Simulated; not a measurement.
The calculation used DFT PBE, scalar-relativistic, plane waves, PAW. Several structures of Al₂Ga₃Sb₃ were relaxed, and the powder pattern of one of them was computed from 10° to 70° in 2θ (λ = 1.5406 Å; lines under 1 % are left out).

Cu Kα1 powder pattern (kinematic, no thermal factors).
```
2θ (°)  relative intensity
 14.28                   1
 21.49                   6
 25.56                  21
 28.49                 100
 28.79                   9
 32.83                  79
 38.16                  16
 43.16                  65
 44.21                  29
 48.70                   4
 50.82                  25
 50.83                   3
 52.52                  18
 52.70                  10
 55.26                  18
 58.95                   4
 59.62                   8
 63.50                  10
 68.82                  10
 68.83                   3
```

Question: Which structure gives it?
A. Space group P-3m1 (No. 164), trigonal, a = 4.189 Å, c = 12.396 Å. Around Al lie 6 Sb at 2.88–2.92 Å and 1 Ga at 3.15 Å; Ga on a site of symmetry 3m is surrounded by 3 Ga at 2.83 Å, 3 Sb at 2.86 Å and 1 Al at 3.15 Å; around Sb on a site of symmetry 3m lie 3 Ga at 2.86 Å and 3 Al at 2.92 Å; 2 more sites not described.
B. Space group P-62m (No. 189), hexagonal, a = 7.766 Å, c = 3.505 Å. Al is surrounded by 6 Sb at 2.94 Å, 3 Ga at 3.13 Å and 2 Al at 3.50 Å; around Ga lie 2 Ga at 2.95 Å, 2 Al at 3.13 Å, 6 Sb at 3.23–3.41 Å and 2 Ga at 3.50 Å; Sb is surrounded by 4 Al at 2.94 Å, 6 Ga at 3.23–3.41 Å and 2 Sb at 3.50 Å.
C. Space group Pm-3m (No. 221), cubic, a = 5.718 Å. Al on its first site has 6 Ga at 2.86 Å; around Ga lie 2 Al at 2.86 Å and 4 Sb at 2.86 Å; Sb is surrounded by 2 Al at 2.86 Å and 4 Ga at 2.86 Å; 1 more site not described.
D. Space group P-4m2 (No. 115), tetragonal, a = 4.298 Å, c = 12.633 Å. Al has 4 Sb at 2.68 Å; Ga on a site of symmetry 2mm is surrounded by 2 Ga at 2.63 Å and 2 Sb at 2.68 Å; Sb on a site of symmetry 2mm is surrounded by 2 Al at 2.68 Å and 2 Ga at 2.68 Å; 2 more sites not described.

Answer: A. Its strongest line, at 2θ = 28.49°, has d = λ/(2 sin θ) = 3.131 Å and is the (1 0 2) reflection of the conventional P-3m1 cell with a = 4.189 Å, c = 12.396 Å. The others have their strongest lines at 34.4° (B); 31.3° (C); 25.0° (D).

The cells needn't be stable.
